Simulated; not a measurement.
Theory: DFT PBE, scalar-relativistic, plane waves, PAW. Cutoff 420 eV, Γ-centred meshes of about 0.25 Å⁻¹ or finer for metals and 0.3 Å⁻¹ for insulators (2π included), Gaussian smearing. No spin polarisation.

Relaxed structures of Sn4H, with energies over the first row. Coordination counts Sn atoms around H (those within 1.25 times the shortest such distance or 1.15 times the sum of covalent radii, 1.27 where that leaves under three; a plus sign parts nearer from farther groups; the shortest distance is added where it exceeds 1.18 times the sum of covalent radii).

```csv
#,form,sites,V (Å³/atom),coordination,ΔE (meV/atom)
1,P-3m1,"Sn 2c, 2d, 2d, 2d; H 2d",31.8,H 1,0
2,P-3m1,"Sn 2d, 2d, 2d, 2d; H 2c",26.8,H 3+3 from 3.9 Å,2
3,I4/mmm,"Sn 4e, 4d; H 2b",25.6,H 2,127
4,I4/mmm,"Sn 4d, 4c; H 2a",24.7,H 4,152
5,P-43m,Sn 4e; H 1a,23.8,H 4,158
```

A further structure, relaxed alike:

```yaml
crystal:
  lattice:
    - [4.28381, 0.00000, 0.00000]
    - [0.00000, 4.28381, 0.00000]
    - [0.00000, 0.00000, 7.45317]
  atoms:
    - { symbol: Sn, position: [0.00000, 0.00000, 0.24101] }
    - { symbol: Sn, position: [0.00000, 0.00000, 0.75899] }
    - { symbol: Sn, position: [0.50000, 0.50000, 0.19648] }
    - { symbol: Sn, position: [0.50000, 0.50000, 0.80352] }
    - { symbol: H, position: [0.00000, 0.00000, 0.50000] }
```

Problem. Where does it fall in the ranking, and at what energy?

Solution. It falls between rows 2 and 3, 81 meV/atom above row 1, with space group P4/mmm (No. 123) and 27.4 Å³/atom. Counting Sn atoms around H, this cell has H 2 and row 1 has H 1. Around Sn on its first site lie 1 H at 1.93 Å, 4 Sn at 3.05 Å and 1 Sn at 3.59 Å; around Sn on its second site lie 5 Sn at 2.93–3.05 Å; H is surrounded by 2 Sn at 1.93 Å.

Even the lowest cell shown lies +0.09 eV/atom against the elements' standard structures at this level. For metals, differences of a few meV/atom aren't resolved. No dispersion correction is applied, so the spacing and binding between layers, chains or molecules are poorly described (P-3m1 at 31.8 Å³/atom), and this can change margins and order among such cells. With hydrogen, zero-point motion can shift such differences by 10 meV/atom or more. With atoms moved at random, row 1 and the further cell came back. Row 2, row 3, row 4 and row 5 had no clear such test and can be saddle points. Some structure types and database cells were kept out of the candidates from the start, so a known form may be missing.

Wall-clock times, where recorded: PBE cell relaxation (6 runs, 5 to 10 atoms), 19 s to 6.5 min each on one thread; PBE phonon run, 18 min on 3 threads. They ran on Intel Xeon 6975P-C (Granite Rapids). Launch command of the longest: `dft run input.yaml --threads 3 --pin off --max-ram 7680MiB --backend cpu --events-out ev --progress --plain --runs-dir out`. This isn't a like-for-like benchmark. The hosts were shared, and the program was a development build.
